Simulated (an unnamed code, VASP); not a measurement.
# Cross-check of HfZnO3 between VASP and the unnamed code, part 2 of 3

Aim: how closely do two programs agree when they are given the same cell, functional and k mesh? The cell is generated by rule, not measured, and may not be a known phase. The cell is taken from a series of runs on this material, whose earlier steps may have relaxed, scaled, displaced or heated it; both programs get it as it stands.

VASP 6.6.1 and the unnamed code.

So far: The starting structure; VASP: single point, PBEsol, pair 1.

The structure was built from a prototype and need not be the compound's stable phase.

### Step 3. The unnamed code: single point, PBEsol, pair 1

Level of this step: the unnamed code beside VASP: Kohn-Sham DFT, plane waves, PBEsol (unnamed code).

The unnamed code runs on its PAW soft_1 files.

The same cell, functional, mesh and smearing now go to the unnamed code, which takes its cutoff from its data sets.

File input.yaml:

```yaml
crystal:
  lattice:
    - [0.0, -4.047187857, -4.047187857]
    - [0.0, -4.047187857, 4.047187857]
    - [-8.0943757141, -4.047187857, 0.0]
  atoms:
    - { symbol: Zn, position: [0.25, 0.25, 0.5] }
    - { symbol: Zn, position: [0.75, 0.75, 0.5] }
    - { symbol: Zn, position: [0.0, 0.0, 1.0] }
    - { symbol: Zn, position: [0.5, 0.5, 1.0] }
    - { symbol: Hf, position: [0.375, 0.875, 0.25] }
    - { symbol: Hf, position: [0.875, 0.375, 0.25] }
    - { symbol: Hf, position: [0.125, 0.625, 0.75] }
    - { symbol: Hf, position: [0.625, 0.125, 0.75] }
    - { symbol: O, position: [0.6151165942, 0.6151165942, 0.25] }
    - { symbol: O, position: [0.1348834058, 0.1348834058, 0.25] }
    - { symbol: O, position: [0.3848834058, 0.3848834058, 0.75] }
    - { symbol: O, position: [0.8651165942, 0.8651165942, 0.75] }
    - { symbol: O, position: [0.6348834058, 0.1151165942, 0.25] }
    - { symbol: O, position: [0.1151165942, 0.6348834058, 0.25] }
    - { symbol: O, position: [0.3651165942, 0.8848834058, 0.75] }
    - { symbol: O, position: [0.8848834058, 0.3651165942, 0.75] }
    - { symbol: O, position: [0.5, 0.0, 0.0] }
    - { symbol: O, position: [0.0, 0.5, 0.0] }
    - { symbol: O, position: [0.25, 0.75, 0.5] }
    - { symbol: O, position: [0.75, 0.25, 0.5] }
kpoints:
  mp_grid: { grid: [8, 8, 8] }
hamiltonian:
  xc: pbesol
  pseudopotentials: { kind: paw, paw: { folder: soft_1 }, xc_functional: pbe }
scf:
  occupations: { method: methfessel_paxton, width: 0.2 }
output:
  forces: true
  stress: true
  eigenvalues: true
```

Command:

```
> dft run input.yaml --threads 8 --pin off --max-ram 16384MiB --backend cpu --events-out ev --progress --plain --runs-dir out
```

Numbers of over 12 decimals in the logs are rounded to 6 here.

The log of the run:

```text
Engine: dft, aarch64-unknown-linux-gnu
Pseudopotentials: kind: paw
Pseudopotential: Zn, paw, valence charge 12, recommended cutoff 420 eV (normal), soft_1/Zn.paw
Pseudopotential: Hf, paw, valence charge 26, recommended cutoff 420 eV (normal), soft_1/Hf.paw
Pseudopotential: O, paw, valence charge 6, recommended cutoff 420 eV (normal), soft_1/O.paw
Functional definition: PBEsol
  exchange = pbesol_x
  correlation = pbesol_c
Crystal: 20 atoms, lattice volume = 265.167 Å³
Basis set: ecut = 420 eV, 5211 PW (Γ), exchange–correlation on 80×80×128 points (8 copies of the dense FFT grid, shifted against one another)
Bands: 135, of which v1, the nominal top of the filled ones, is band 112 counted from 1 (111 counted from 0)
Symmetry: 16 space group operations
Space group: I4/mcm (ITA 140), of the structure as read, at distance tolerance 6.4e-5 Å
k-points: 59 of 512
Non-local potential: Zn, projectors of the file, l = 0: 2, l = 1: 2, l = 2: 3, l = 3: 1
Non-local potential: Hf, projectors of the file, l = 0: 3, l = 1: 2, l = 2: 2, l = 3: 3
Non-local potential: O, projectors of the file, l = 0: 2, l = 1: 2, l = 2: 1
PAW form: soft (Blöchl's): semilocal exchange-correlation on the pseudo side does not see the compensation charge
PAW frozen core: Zn, regenerated for the run's functional, and the local potential with it (the file was generated under x = pbe(κ = 0.804, μ = 0.219515), c = pbe(β = 0.066725))
PAW frozen core: Hf, regenerated for the run's functional, and the local potential with it (the file was generated under x = pbe(κ = 0.804, μ = 0.219515), c = pbe(β = 0.066725))
PAW frozen core: O, regenerated for the run's functional, and the local potential with it (the file was generated under x = pbe(κ = 0.804, μ = 0.219515), c = pbe(β = 0.066725))
PAW one-centre angular grid: Zn, 590 points (default); XC on 64 Gauss nodes
PAW one-centre angular grid: Hf, 590 points (default); XC on 64 Gauss nodes
PAW one-centre angular grid: O, 110 points (default); XC on 64 Gauss nodes
Initial density: superposition of atomic densities (chi_scale 0.1, normalization cell, long waves kept (reshape's long-wave potential 0.00 eV rms))
Initial wavefunctions: pseudopotential atomic-orbital guess
Functional: x = pbesol(κ = 0.804, μ = 0.123457), c = pbesol(β = 0.046)
SCF iter   1: F=—  HF=-82269.643252 eV  |F-HF|=—  |Δ(HF+E_count)|=         —  Δρ=1.01e-1  dr2=3.34e1  ethr=3.10e-3  ⟨swp⟩=5.0  Hψ=26615  notcnv=0  defer=12
preconditioner: auto → Resta (q_TF=auto, 2.653 Å⁻¹)  ε∞=5.2  [insulator: Δε(μ)=0.133 eV  Ē_g=16.412 eV  σ=0.200 eV  W_gap=0.53  n_scr=78 (ndim 8)  ℏωp=33.5 eV  f_vac=0.000  D(μ)=1.80/eV (n_scr^D=2)  ε∞_Penn≈5.2]
SCF iter   2: F=—  HF=-82261.750081 eV  |F-HF|=—  |Δ(HF+E_count)|=    7.89e0  S|Δr|=    0.00e0  Δρ=4.54e-2  dr2=1.00e1  ethr=3.10e-3  ⟨swp⟩=2.0  Hψ=16137  notcnv=0  defer=1032
preconditioner: auto → Kerker (q_TF=auto, 2.653 Å⁻¹)  [metal: Δε(μ)=0.067 eV  Ē_g=15.505 eV  σ=0.200 eV  W_gap=0.27  n_scr=78 (ndim 8)  ℏωp=33.5 eV  f_vac=0.000  D(μ)=1.99/eV (n_scr^D=10)]
SCF iter   3: F=—  HF=-82258.885715 eV  |F-HF|=—  |Δ(HF+E_count)|=    2.86e0  S|Δr|=    0.00e0  Δρ=2.23e-2  dr2=2.32e0  ethr=3.10e-3  ⟨swp⟩=2.0  Hψ=12214  notcnv=0  defer=1032
SCF iter   4: F=—  HF=-82257.705059 eV  |F-HF|=—  |Δ(HF+E_count)|=    1.18e0  S|Δr|=    0.00e0  Δρ=1.02e-2  dr2=4.70e-1  ethr=1.04e-3  ⟨swp⟩=2.4  Hψ=16101  notcnv=0  defer=994
SCF iter   5: F=—  HF=-82257.605725 eV  |F-HF|=—  |Δ(HF+E_count)|=   9.93e-2  S|Δr|=    0.00e0  Δρ=2.42e-3  dr2=2.19e-2  ethr=2.10e-4  ⟨swp⟩=3.1  Hψ=15064  notcnv=0  defer=994
SCF iter   6: F=—  HF=-82257.602816 eV  |F-HF|=—  |Δ(HF+E_count)|=   2.91e-3  S|Δr|=    0.00e0  Δρ=1.78e-3  dr2=3.77e-3  ethr=9.76e-6  ⟨swp⟩=2.3  Hψ=13755  notcnv=0  defer=944
SCF iter   7: F=—  HF=-82257.604823 eV  |F-HF|=—  |Δ(HF+E_count)|=   2.01e-3  S|Δr|=    0.00e0  Δρ=1.14e-3  dr2=2.29e-3  ethr=1.68e-6  ⟨swp⟩=2.0  Hψ=13483  notcnv=0  defer=944
SCF iter   8: F=—  HF=-82257.603323 eV  |F-HF|=—  |Δ(HF+E_count)|=   1.50e-3  S|Δr|=    0.00e0  Δρ=2.98e-4  dr2=2.58e-4  ethr=1.02e-6  ⟨swp⟩=2.0  Hψ=9371  notcnv=0  defer=944
SCF iter   9: F=—  HF=-82257.603294 eV  |F-HF|=—  |Δ(HF+E_count)|=   2.91e-5  S|Δr|=    0.00e0  Δρ=6.28e-5  dr2=9.84e-6  ethr=1.15e-7  ⟨swp⟩=2.1  Hψ=12586  notcnv=0  defer=944
SCF iter  10: F=—  HF=-82257.603273 eV  |F-HF|=—  |Δ(HF+E_count)|=   2.06e-5  S|Δr|=    0.00e0  Δρ=2.17e-5  dr2=1.06e-6  ethr=4.39e-9  ⟨swp⟩=2.0  Hψ=13463  notcnv=0  defer=944
SCF iter  11: F=-82257.603273 eV  HF=-82257.603273 eV  |F-HF|=1.45e-8  |Δ(HF+E_count)|=   7.67e-8  S|Δr|=    0.00e0  Δρ=3.96e-6  dr2=4.61e-8  ethr=4.46e-11  ⟨swp⟩=10.0  Hψ=43814  notcnv=0
SCF 1 converged in 11 iterations: F = -82257.603273 eV  dr2 = 4.61e-8
  greatest PAW one-centre occupation: 0.999 electrons in one spin orbital (limit 2), on the Hf atom at site 6 (counted from 0), in its partial waves of l = 0
SCF converged after 11 iterations
Stability not checked: this state was not tested for a lower state beside it, because cold or Methfessel-Paxton smearing, or corrected tetrahedra, fill the levels in a way that the test cannot read (fill_not_monotonic; see scf.lower_state_search)
Free energy (F): -82257.603273 eV
Harris-Foulkes:  -82257.603273 eV  (|F-HF|=1.45e-8)
Internal energy: -82257.619485 eV  (E = F + TS)
E sigma→0 (E₀):  -82257.607326 eV
Entropy (-TS):   0.016212 eV (0.811 meV/atom)
Fermi energy:    8.691927 eV
--- Per-component energies (eV) ---
  E_band       = -534.706830
  E_kinetic    = 4204.561860
  E_local      = -42251.295598  (includes V_loc(G=0)·N_el)
  E_nonlocal   = 4237.184322
  E_hartree    = 19035.660673
  E_xc         = -2199.420187
  E_vxc        = -2288.247918  (∫ρ·V_xc dr)
  E_paw        = -39663.673376  (= ΣΔE_a)
  E_vpaw       = -2508.227794  (= ΣTr[D̂ρ^β])
  E_aug_tail   = 0.008442  (compensation charges beyond the density's cutoff)
  E_ewald      = -25629.262723
  E_core_change = 8.617103  (= ΣΔE_core)
  E_smearing   = 0.016212  (= −TS)
  E_closure    = 0.000000  (closes the sum)
  Σ components = -82257.603273   (vs F -82257.603273, Δ=0.00e0)
--- Forces (eV/Å), atoms counted from 1 ---
  atom   1  Zn     0.00000000     0.00000000     0.00000000
  atom   2  Zn     0.00000000    -0.00000000     0.00000000
  atom   3  Zn     0.00000000     0.00000000    -0.00000000
  atom   4  Zn     0.00000000     0.00000000    -0.00000000
  atom   5  Hf    -0.00265872    -0.00000000    -0.00000000
  atom   6  Hf    -0.00265872    -0.00000000     0.00000000
  atom   7  Hf     0.00265872     0.00000000    -0.00000000
  atom   8  Hf     0.00265872     0.00000000     0.00000000
  atom   9  O      0.00086405     0.56006162    -0.00000000
  atom  10  O      0.00086405    -0.56006162    -0.00000000
  atom  11  O     -0.00086405    -0.56006162     0.00000000
  atom  12  O     -0.00086405     0.56006162     0.00000000
  atom  13  O      0.00086405     0.00000000    -0.56006162
  atom  14  O      0.00086405    -0.00000000     0.56006162
  atom  15  O     -0.00086405    -0.00000000     0.56006162
  atom  16  O     -0.00086405     0.00000000    -0.56006162
  atom  17  O      0.00000000     0.00000000     0.00000000
  atom  18  O      0.00000000     0.00000000     0.00000000
  atom  19  O      0.00000000    -0.00000000     0.00000000
  atom  20  O      0.00000000    -0.00000000    -0.00000000
  max |Σ_I F_I| component: 1.11e-16 eV/Å
--- Stress (GPa, compression-positive) ---
       -0.419696      -0.000000       0.000000
       -0.000000      -0.231937       0.000000
        0.000000       0.000000      -0.231937
  P = ⅓ Tr σ = -0.2945 GPa (-2.945 kbar)
--- Band table (eV; the first three rows and the last of 59) ---
  k-point 0: bands = [... 108 lower, 8.3895, 8.3895, 8.3995, 8.6365, 8.6804, 9.3167, 9.3270, 10.8262, ... 19 higher]
  k-point 1: bands = [... 108 lower, 8.3760, 8.3996, 8.3996, 8.6358, 8.6904, 8.9684, 9.6967, 10.6647, ... 19 higher]
  k-point 2: bands = [... 108 lower, 8.4045, 8.5543, 8.5543, 8.6333, 8.6826, 8.7321, 10.0376, 10.2827, ... 19 higher]
  k-point 58: bands = [... 108 lower, 8.1993, 8.1993, 8.5566, 8.5566, 10.4403, 10.4403, 10.7554, 10.7554, ... 19 higher]
```

The job ended after 18 s (8 threads of Arm Neoverse V2, shared host; peak memory 2.5 GiB).

In the SCF lines HF is the Harris–Foulkes energy and dr2 the Hartree energy of the density residual, in eV; the loop may stop once dr2 is under the threshold and the program's other checks hold. Hψ counts applications of the Hamiltonian.

The run ends at a pressure of -0.29 GPa, with forces up to 0.56 eV/Å.

### Step 4. Side by side

Known differences besides the potentials themselves: the data sets hold 224 valence electrons in the unnamed code (on its PAW soft_1 files) and 160 in VASP; the cutoff is 420 eV in the unnamed code and 600 eV in VASP; the unnamed code makes its cores anew for this functional, VASP keeps those of its PBE data sets. Total energies have different zeros and are not compared.

The two programs side by side:

| quantity | unnamed code | VASP | difference |
| --- | --- | --- | --- |
| pressure (GPa) | -0.29 | -2.10 | +1.80 |

Forces on 7 of the 20 atoms, those with the largest forces and the largest differences (eV/Å; atoms numbered as in POSCAR):

```csv
atom,"unnamed code x, y, z","VASP x, y, z"
O9,"0.001, 0.560, 0.000","0.001, 0.543, 0.000"
O10,"0.001, -0.560, 0.000","0.001, -0.543, 0.000"
O11,"-0.001, -0.560, 0.000","-0.001, -0.543, 0.000"
O13,"0.001, 0.000, -0.560","0.001, 0.000, -0.543"
O14,"0.001, 0.000, 0.560","0.001, 0.000, 0.543"
O15,"-0.001, 0.000, 0.560","-0.001, 0.000, 0.543"
O16,"-0.001, 0.000, -0.560","-0.001, 0.000, -0.543"
```

The forces differ by 6.1 meV/Å r.m.s., which is 3.1 % of the r.m.s. force of 0.198 eV/Å (both taken over all components).

### Step 5. What the set-up changes

Further runs change the set-up of one program: the unnamed code's method, potentials or start, or VASP's data sets, cutoff or form of LDA. The table gives the unnamed code less VASP for each quantity, since a change that brings one quantity closer may part another.

```
                                          run  r.m.s. force difference (meV/Å)  pressure (GPa)
                                     as above                              6.1             1.8
VASP with the data sets Zn_sv_GW, Hf_sv and O                              3.9             1.7
```

### Step 6. The unnamed code: single point, PBEsol, pair 2

A single point takes one fixed geometry, so differences don't come from the geometry; what else differs is listed under the comparison.

The cell is taken from a series of runs on this material, whose earlier steps may have relaxed, scaled, displaced or heated it; both programs get it as it stands.

File input.yaml:

```yaml
crystal:
  lattice:
    - [0.0, -4.047187857, -4.047187857]
    - [0.0, -4.047187857, 4.047187857]
    - [-8.0943757141, -4.047187857, 0.0]
  atoms:
    - { symbol: Zn, position: [0.25, 0.25, 0.5] }
    - { symbol: Zn, position: [0.75, 0.75, 0.5] }
    - { symbol: Zn, position: [0.0, 0.0, 1.0] }
    - { symbol: Zn, position: [0.5, 0.5, 1.0] }
    - { symbol: Hf, position: [0.375, 0.875, 0.25] }
    - { symbol: Hf, position: [0.875, 0.375, 0.25] }
    - { symbol: Hf, position: [0.125, 0.625, 0.75] }
    - { symbol: Hf, position: [0.625, 0.125, 0.75] }
    - { symbol: O, position: [0.6077040398, 0.6077040398, 0.25] }
    - { symbol: O, position: [0.1422959602, 0.1422959602, 0.25] }
    - { symbol: O, position: [0.3922959602, 0.3922959602, 0.75] }
    - { symbol: O, position: [0.8577040398, 0.8577040398, 0.75] }
    - { symbol: O, position: [0.6422959602, 0.1077040398, 0.25] }
    - { symbol: O, position: [0.1077040398, 0.6422959602, 0.25] }
    - { symbol: O, position: [0.3577040398, 0.8922959602, 0.75] }
    - { symbol: O, position: [0.8922959602, 0.3577040398, 0.75] }
    - { symbol: O, position: [0.5, 0.0, 0.0] }
    - { symbol: O, position: [0.0, 0.5, 0.0] }
    - { symbol: O, position: [0.25, 0.75, 0.5] }
    - { symbol: O, position: [0.75, 0.25, 0.5] }
kpoints:
  mp_grid: { grid: [8, 8, 8] }
hamiltonian:
  xc: pbesol
  pseudopotentials: { kind: paw, paw: { folder: soft_1 }, xc_functional: pbe }
scf:
  occupations: { method: methfessel_paxton, width: 0.2 }
output:
  forces: true
  stress: true
  eigenvalues: true
  write_density: true
  write_potential: true
  elf: true
  volumetric_format: npy
```

The log of the run:

```text
[...]
Crystal: 20 atoms, lattice volume = 265.167 Å³
Basis set: ecut = 420 eV, 5211 PW (Γ), exchange–correlation on 80×80×128 points (8 copies of the dense FFT grid, shifted against one another)
Bands: 135, of which v1, the nominal top of the filled ones, is band 112 counted from 1 (111 counted from 0)
Symmetry: 16 space group operations
[...]
k-points: 59 of 512
[...]
k-point 0: bands = [... 108 lower, 8.3690, 8.3690, 8.4012, 8.5547, 8.6870, 9.3898, 9.4178, 10.8600, ... 19 higher]
  k-point 1: bands = [... 108 lower, 8.3545, 8.3987, 8.3987, 8.5529, 8.7145, 9.0821, 9.7533, 10.7043, ... 19 higher]
  k-point 2: bands = [... 108 lower, 8.3260, 8.5465, 8.5512, 8.5512, 8.8041, 8.8301, 10.0755, 10.3335, ... 19 higher]
  k-point 58: bands = [... 108 lower, 8.1810, 8.1810, 8.5488, 8.5488, 10.4842, 10.4842, 10.7890, 10.7890, ... 19 higher]
[key lines of the parts left out:]
SCF converged after 10 iterations
Free energy (F): -82257.960983 eV
Fermi energy:    8.707892 eV
P = ⅓ Tr σ = -0.8933 GPa (-8.933 kbar)
```

The job ended after 23 s (8 threads of Arm Neoverse V2, shared host; peak memory 2.5 GiB).

The run ends at a pressure of -0.89 GPa, with forces up to 0.92 eV/Å.

(Part 2 of 3 ends here.)

[Lines on the potential files, build, host, timing and source positions are cut from VASP's logs without a mark.]

[Logs are printed without paths, hosts, clocks, repeated set-up lines and the standing remarks that a program may print on its own settings, such as how far it seeks lower states.]

[Hosts, paths, dates, database ids (printed as entryN), source tags and the programs' standing remarks are cut or masked in the printed files.]

[VASP runs that did not converge can be left out without a line of their own.]
